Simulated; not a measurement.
LaP (honeycomb monolayer): the band gap by level of theory

All numbers come from an electronic-structure code. Non-magnetic throughout. Whether this structure exists isn't addressed.

The cell is LaP (honeycomb monolayer); cell and atoms were relaxed with r2SCAN. The sheet's in-plane cell has a = 4.820 Å, b = 4.820 Å (γ = 120.0°), and its outermost atoms lie 0.00 Å apart along the normal. La has 3 P at 2.78 Å; P has 3 La at 2.78 Å.

Relaxed lattice by functional, symmetry kept:
```csv
functional,k mesh,a (Å),thickness (Å)
PBE,6×6×1,4.815,0.00
r2SCAN,6×6×1,4.820,0.00
PBEsol,6×6×1,4.772,0.00
LDA,6×6×1,4.744,0.00
HSE06,6×6×1,4.807,0.00
```

Band edges at fixed r2SCAN geometry:

| level | k mesh | gap (eV) | kind | edges | least direct gap (eV) |
| --- | --- | --- | --- | --- | --- |
| LDA | 6×6×1 | 1.13 | indirect | K → Γ | 1.42 |
| PBE | 6×6×1 | 1.20 | indirect | K → Γ | 1.49 |
| PBE+SOC | 6×6×1 | 1.10 | indirect | K → Γ | 1.33 |
| r2SCAN | 6×6×1 | 1.58 | indirect | K → Γ | 1.71 |
| r2SCANh | 6×6×1 | 2.08 | indirect | K → Γ | 2.20 |
| HSE06 | 6×6×1 | 1.94 | indirect | K → Γ | 2.13 |
| HSE06+SOC | 6×6×1 | 1.83 | indirect | K → Γ | 1.96 |
| PBE0 | 6×6×1 | 2.65 | indirect | K → Γ | 2.82 |

PBE, PBE+SOC: smearing of 0.02 eV; the others have fixed occupations.
Wave cutoffs: 420 eV, 500 eV (r2SCAN, r2SCANh). Set aside, since their points miss a band edge that the other levels read or their mesh is too coarse: Hartree-Fock.

The HSE06 gap is indirect, 1.94 eV (K to Γ), below the direct gap of 2.13 eV at K. Spin-orbit coupling changes the PBE gap by -0.11 eV, to 1.10 eV. Spin-orbit coupling changes the HSE06 gap by -0.11 eV, to 1.83 eV.

r2SCAN covers 51 % of the step from PBE to HSE06. For gaps to 0.1 eV, spin-orbit coupling (up to 0.17 eV here) has to be included. All these functionals give a gap of the same kind, indirect.

Only the levels marked +SOC include spin-orbit coupling.

Timing: 13 timed runs behind this (inputs of 2 atoms) needed 3 to 76 s of wall time each (median 9.5 s), on 2 threads of AMD EPYC 7R13 (Zen 3), plus one NVIDIA H100 GPU for 10 of the runs. For example: LDA single point, 3 s on 2 threads; PBEsol relaxation, 8.2 s on one NVIDIA H100 GPU, with 2 threads; PBE0 single point, 34 s on one NVIDIA H100 GPU, with 2 threads; HSE06 relaxation, 76 s on one NVIDIA H100 GPU, with 2 threads. Each time covers all that its run computed. The hosts were shared with other jobs. The program was a development build.
